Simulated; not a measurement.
**La3Al: reading a single point**

```
La Al
1.0
     5.38173    0.00000    0.00000
     0.00000    5.38173    0.00000
     0.00000    0.00000    5.38173
La Al
3 1
Direct
  0.00000 0.50000 0.50000
  0.50000 0.00000 0.50000
  0.50000 0.50000 0.00000
  0.00000 0.00000 0.00000
```

The numbers come from plane-wave PAW DFT: PBEsol, no spin polarisation, 420 eV, 6×6×6 Γ-centred k points, methfessel-paxton occupations (width 0.1076 eV). Nothing was relaxed.

Q: What happens at the Fermi level?

A: It is a metal, with about 6.8 states/eV a cell as the mean within 0.25 eV of the Fermi level, mostly La d (74 %).

Q: Are the atoms at rest?

A: The forces vanish by the symmetry of the sites.

Q: What does the stress say?

A: The pressure is -7.4 GPa (compression positive), so with the atoms held at these fractions the cell would first shrink.

Q: How is the charge shared?

A: Bader charges in e: La +0.46, Al -1.38. In the mean La gives up most and Al takes most.

Origin: a known structure type with other elements, at an estimated volume, so it need not be a known compound. Caveats: many states at the Fermi level without spin polarisation, so a magnetic state may lie lower; f levels without a U or exact exchange are poorly placed.

The run behind this (4 atoms in its input) took 12 s of wall time on one thread (processor not recorded). The program was a development build.
